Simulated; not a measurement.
**Notes on MnRh**

```
CELL_PARAMETERS angstrom
2.94718 -0.01425 -0.07134
-0.01425 3.03533 0.00696
-0.07134 0.00696 3.07508
ATOMIC_POSITIONS crystal
Mn 0.95719 0.93995 0.94607
Rh 0.51476 0.53053 0.50886
```

Method: r2SCAN, with U_eff = 5.54 eV on Mn d (all-electron-ortho-atomic projectors), spin-orbit coupling; PAW, plane waves to 500 eV, 6×6×6 (shifted by 0.5, 0.5, 0.5 steps) mesh, fermi-dirac occupations (width 0.1 eV), atoms fixed.

Magnetic state (reached from a saved solution, and it need not be the lowest): Mn1 along (-0.60, -0.57, 0.55).

**Moments.** Mn1 4.42 μB of spin moment in Bader basins; net size 4.48 μB a cell.
**Electronic structure.** It is a metal, with about 2.1 states/eV a cell as the mean within 0.25 eV of the Fermi level, mostly Rh d (75 %).
**Charges.** Bader charges in e: Mn +0.91, Rh -0.91. In the mean Mn gives up most and Rh takes most.
**Stress.** The pressure is 32.8 GPa (compression positive), so with the atoms held at these fractions the cell would first expand; the forces are large, so a full relaxation may end otherwise. The principal stresses 21.3, 22.6, 54.5 GPa differ, so its shape would change too.

Origin: a cell with a point defect, so it need not be a known compound. Caveats: the k mesh is coarse if the cell is a metal; atoms or cell far from equilibrium.

The run behind this (2 atoms in its input) took 68 s on 2 threads (processor not recorded). The program was a development build.
